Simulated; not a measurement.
# two structures of NbRu: a comparison of enthalpies under pressure

Program: an electronic-structure code through its Python package.

Notebook, run cell by cell (the value of a cell's last expression is shown):

**Cell 1**
```python
import warnings

import dft as az
import numpy as np
```

**Cell 2**
```python
TOLERANCE = 1e-08
ECUT = 470
XC = "pbe"
K_SPACING = 0.33
OCCUPATIONS = "gaussian"
WIDTH_EV = 0.1
```

**Cell 3**
```python
def rocksalt(A, B, a):
    return az.Crystal.rocksalt(A, B, a=a)
```

**Cell 4**
```python
def zincblende(first, second, a):
    return (
        az.Lattice.fcc(a)
        .space_group(216)
        .atom(first, (0, 0, 0))
        .atom(second, (0.25, 0.25, 0.25))
        .primitive()
    )
```

**Cell 5**
```python
def compute(name, crystal, pressure=0.0):
    calc = (
        crystal.calculation()
        .scf(tolerance=TOLERANCE)
        .basis(ECUT)
        .functional(XC)
        .kpoints(spacing=K_SPACING)
        .occupations(OCCUPATIONS, width=WIDTH_EV)
    )
    calc = calc.relax(force_tolerance=0.01, max_steps=40, cell=True, pressure=pressure)
    return calc.run(threads=1, pin="off")


def volume_per_atom(outcome):
    return abs(np.linalg.det(outcome.lattice.cell_ang)) / len(outcome.lattice.sites)
```

**Cell 6**
```python
warnings.simplefilter("ignore", az.DeckWarning)
```

**Cell 7**
```python
phases = {}
phases["rocksalt"] = rocksalt("Nb", "Ru", 4.96)
phases["zincblende"] = zincblende("Nb", "Ru", 5.29)

# enthalpy per atom at each pressure
pressures = [0, 15, 30, 45]
enthalpy, volume = {name: [] for name in phases}, {name: [] for name in phases}
for p in pressures:
    for name, crystal in phases.items():
        o = compute(name, crystal, pressure=p)
        volume[name].append(volume_per_atom(o))
        enthalpy[name].append(o.report["energy_sigma0_ev"] / len(o.lattice.sites) + p * volume[name][-1] / 160.21766)
gap = np.array(enthalpy["zincblende"]) - np.array(enthalpy["rocksalt"])
rows = [(p, va, vb, 1000 * d) for p, va, vb, d in zip(pressures, volume["rocksalt"], volume["zincblende"], gap)]
print("| P (GPa) | V rocksalt (A^3/atom) | V zincblende (A^3/atom) | H(zincblende) - H(rocksalt) (meV/atom) |")
print("| --- | --- | --- | --- |")
for row in rows:
    print(f"| {row[0]:d} | {row[1]:.3f} | {row[2]:.3f} | {row[3]:+.1f} |")
crossings = [p0 - g0 * (p1 - p0) / (g1 - g0) for p0, p1, g0, g1 in zip(pressures, pressures[1:], gap, gap[1:]) if g0 * g1 < 0]
print("crossing near", [round(float(p), 1) for p in crossings], "GPa") if crossings else print("no crossing in this range")
```
Output:
```text
| P (GPa) | V rocksalt (A^3/atom) | V zincblende (A^3/atom) | H(zincblende) - H(rocksalt) (meV/atom) |
| --- | --- | --- | --- |
| 0 | 17.509 | 23.244 | +823.3 |
| 15 | 16.347 | 20.936 | +1301.2 |
| 30 | 15.492 | 19.425 | +1698.1 |
| 45 | 14.819 | 18.303 | +2044.9 |
no crossing in this range
```

Notes:
- Spin is left out of this run.
- At a fixed pressure a relaxation lowers the enthalpy F + PV, while F alone can rise.
- The program warned that this SCF threshold is loose for forces or stresses.
- Only these two structures are compared, at zero temperature and with their symmetry kept; either may be hypothetical, and another phase may be lower than both. Differences under about 40 meV an atom lie within the error of mesh and functional.
- The cells are prototypes set up for this calculation and needn't exist.
- The script silences the warnings on its input, which a real study should read.
- Timing: 51 s on 1 thread of Arm Neoverse V1 (shared host), peak memory 0.41 GiB.

(Lines on the test bed's own set-up are left out of the output.)
